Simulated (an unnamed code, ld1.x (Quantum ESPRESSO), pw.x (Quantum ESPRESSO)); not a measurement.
From atom to crystal: TM potential for Hf

| Property | Result |
| --- | --- |
| Element | Hf |
| Generator | ld1.x (Quantum ESPRESSO) 7.5 |
| Type | norm-conserving Troullier–Martins (Kleinman–Bylander form) |
| Functional | PBE |
| Relativity | scalar-relativistic |
| Frozen core | [Xe] 4f14 |
| Valence charge | 4 |
| Reference configuration | 5d2 6s2 6p0 |
| Partial waves | 6p (bound, empty): rc 4.20 bohr; 5d (bound): rc 2.80 bohr; 6s (bound): rc 2.85 bohr |
| Local potential | the s channel |
| Core correction | a·sin(br)/r model core inside 1.40 bohr |

Crystal test: sc Hf in pw.x 7.5, no spin, 11³ k-points, Fermi–Dirac smearing 0.01 Ry, cutoffs 50/200 Ry. The lattice is a test structure that the element need not adopt, and mesh and smearing are coarse.

pw.x input:

```
&control
  calculation='scf', prefix='x', pseudo_dir='./', outdir='./tmp', tstress=.true., disk_io='low'
/
&system
  ibrav=0, nat=1, ntyp=1, ecutwfc=50, ecutrho=200, nbnd=9,
  occupations='smearing', smearing='fd', degauss=0.01
/
&electrons
  conv_thr=1e-09, mixing_beta=0.4, electron_maxstep=70
/
ATOMIC_SPECIES
Hf 1.0 Hf.UPF
CELL_PARAMETERS angstrom
  2.92370581 0.00000000 0.00000000
  0.00000000 2.92370581 0.00000000
  0.00000000 0.00000000 2.92370581
ATOMIC_POSITIONS crystal
Hf 0.0000 0.0000 0.0000
K_POINTS automatic
11 11 11 0 0 0
```

```bash
pw.x < Hf.scf.in > Hf.scf.out
```

How does the run end?

It converges; the pressure is 1.18 GPa against -0.29 GPa from all-electron LAPW. The largest radius (4.20 bohr) exceeds half the bond length (2.76 bohr), so the spheres overlap, which is one possible source of error among others. This is a poor potential for the solid. The free energy does not fall steadily as the cutoff rises, most likely since the density grid, which shrinks with it, is too coarse for the model core; the lower cutoffs are not converged. The log shows:

```
Message from routine setup:
     using ibrav=0 with symmetry is DISCOURAGED, use correct ibrav instead
     lattice parameter (alat)  =       5.5250  a.u.
     unit-cell volume          =     168.6544 (a.u.)^3
     number of electrons       =         4.00
     number of Kohn-Sham states=            9
     kinetic-energy cutoff     =      50.0000  Ry
     charge density cutoff     =     200.0000  Ry
     scf convergence threshold =      1.0E-09
     Exchange-correlation= PBE
     number of k points=    56  Fermi-Dirac smearing, width (Ry)=  0.0100
     iteration #  1     ecut=    50.00 Ry     beta= 0.40
     total energy              =     -21.97389404 Ry
     estimated scf accuracy    <       0.00681652 Ry
     iteration #  2     ecut=    50.00 Ry     beta= 0.40
     total energy              =     -21.97389639 Ry
     estimated scf accuracy    <       0.00161917 Ry
     iteration #  3     ecut=    50.00 Ry     beta= 0.40
     total energy              =     -21.97407291 Ry
     estimated scf accuracy    <       0.00010710 Ry
     iteration #  4     ecut=    50.00 Ry     beta= 0.40
     total energy              =     -21.97407798 Ry
     estimated scf accuracy    <       0.00000091 Ry
     iteration #  5     ecut=    50.00 Ry     beta= 0.40
     total energy              =     -21.97407826 Ry
     estimated scf accuracy    <       0.00000005 Ry
     iteration #  6     ecut=    50.00 Ry     beta= 0.40
     the Fermi energy is     7.4223 ev
!    total energy              =     -21.97407827 Ry
     estimated scf accuracy    <          7.0E-10 Ry
     smearing contrib. (-TS)   =      -0.00787350 Ry
     The total energy is F=E-TS. E is the sum of the following terms:
     one-electron contribution =       5.04679270 Ry
     hartree contribution      =       0.05709701 Ry
     xc contribution           =     -18.85349117 Ry
     ewald contribution        =      -8.21660332 Ry
     convergence has been achieved in   6 iterations
          total   stress  (Ry/bohr**3)                   (kbar)     P=       11.76
```

One of the runs behind this needed 2.1 s of wall time on one thread of Arm Neoverse V2. The host was shared, so the time is rough.
